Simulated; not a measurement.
**Hg3Se2Cl2: a short molecular-dynamics run**

A trajectory of Hg3Se2Cl2, a distorted structure with 14 atoms that was not relaxed first: 30 steps of 1 fs at constant energy, with velocities drawn for 1200 K.

Program: an electronic-structure code. Level of theory: DFT PBE, plane waves, PAW, scalar-relativistic, no spin polarisation. These are calculated values, not measurements.

**1. Starting point**

The cell holds 14 atoms (Cl4Hg6Se4): a = 7.669 Å, b = 7.620 Å, c = 7.631 Å, α = 110.04°, β = 108.91°, γ = 109.23°.

Structure file:

```
Se Cl Hg
1.0
    -4.37136    4.46382    4.44790
     4.36628   -4.42595    4.40494
     4.37598    4.43056   -4.41002
Se Cl Hg
4 4 6
Direct
  0.53460 0.53381 0.53727
  0.49522 0.99878 0.95405
  0.96261 0.49672 0.01409
  0.96911 0.92724 0.47970
  0.02690 0.01890 0.00990
  0.49417 0.99897 0.45961
  0.44779 0.48231 0.98689
  0.99749 0.47067 0.50433
  0.23284 0.52580 0.29888
  0.74368 0.95554 0.19292
  0.29670 0.25463 0.53664
  0.20635 0.74195 0.94057
  0.57652 0.32539 0.27119
  0.95159 0.18970 0.74731
```

**2. Molecular dynamics**

Contents of input.yaml:

```yaml
crystal:
  lattice:
    - [-4.371364, 4.463824, 4.447897]
    - [4.366284, -4.425948, 4.404941]
    - [4.375976, 4.43056, -4.410021]
  atoms:
    - { symbol: Se, position: [0.534595, 0.533809, 0.537272] }
    - { symbol: Se, position: [0.495215, 0.998777, 0.954051] }
    - { symbol: Se, position: [0.962606, 0.496718, 0.014085] }
    - { symbol: Se, position: [0.969107, 0.927242, 0.479696] }
    - { symbol: Cl, position: [0.026897, 0.018896, 0.009902] }
    - { symbol: Cl, position: [0.494169, 0.998967, 0.459612] }
    - { symbol: Cl, position: [0.447792, 0.482313, 0.986888] }
    - { symbol: Cl, position: [0.997492, 0.470672, 0.504331] }
    - { symbol: Hg, position: [0.232838, 0.525803, 0.298878] }
    - { symbol: Hg, position: [0.743682, 0.955541, 0.192923] }
    - { symbol: Hg, position: [0.296697, 0.254627, 0.536642] }
    - { symbol: Hg, position: [0.206351, 0.741952, 0.94057] }
    - { symbol: Hg, position: [0.576524, 0.325389, 0.271194] }
    - { symbol: Hg, position: [0.951594, 0.189703, 0.747309] }
kpoints:
  mp_grid: { grid: [3, 3, 3] }
magnetization:
  spin_polarized: false
scf:
  occupations: { method: fermi_dirac, width: 0.1 }
hamiltonian:
  pseudopotentials: { kind: paw }
  xc: pbe
basis:
  ecutwfc: 420
md:
  timestep: 1.0
  n_steps: 30
  ensemble: nve
  temperature: 1200.0
  initial_velocities: maxwell_boltzmann
  seed: 792887
```

Run with:

```console
dft run input.yaml --threads 2 --pin off --max-ram 2560MiB --backend cpu --events-out ev --progress --plain --runs-dir out
```

Before running it: what results should come out? Wanted: temperature, first and last step; temperature, second half; potential energy, second half; largest change of the total energy; mean square displacement, second half.

As calculated:

| quantity | value |
| --- | --- |
| length | 30 steps of 1 fs |
| temperature, first and last step | 1200 and 1541 K |
| temperature, second half | mean 1434 K, from 1303 to 1541 K |
| potential energy, second half | -28 meV/atom from the start |
| largest change of the total energy | 0.02 meV/atom |
| mean square displacement, second half | Cl 0.040, Se 0.020, Hg 0.007 Å² |

In words: The temperature starts at 1200 K and averages 1434 K in the second half, where it still rises, from 1303 to 1541 K; the start was no minimum (force components up to 3.8 eV/Å), and the potential energy that it sheds (28 meV/atom) turns into motion. The total energy strays from its start by at most 0.02 meV/atom, under 0.1 % of the mean kinetic energy, so a step of 1 fs is short enough over this time. The farthest move is 0.44 Å, against a mean nearest distance of 2.4 Å at the start: no atom has changed site so far. Averages from a run of 30 fs with 14 atoms are rough.

Timing: the run behind this (14 atoms in its input) took 13 min of wall time on 2 threads of Arm Neoverse V1. The host was shared, so the time is rough. The program was a development build.
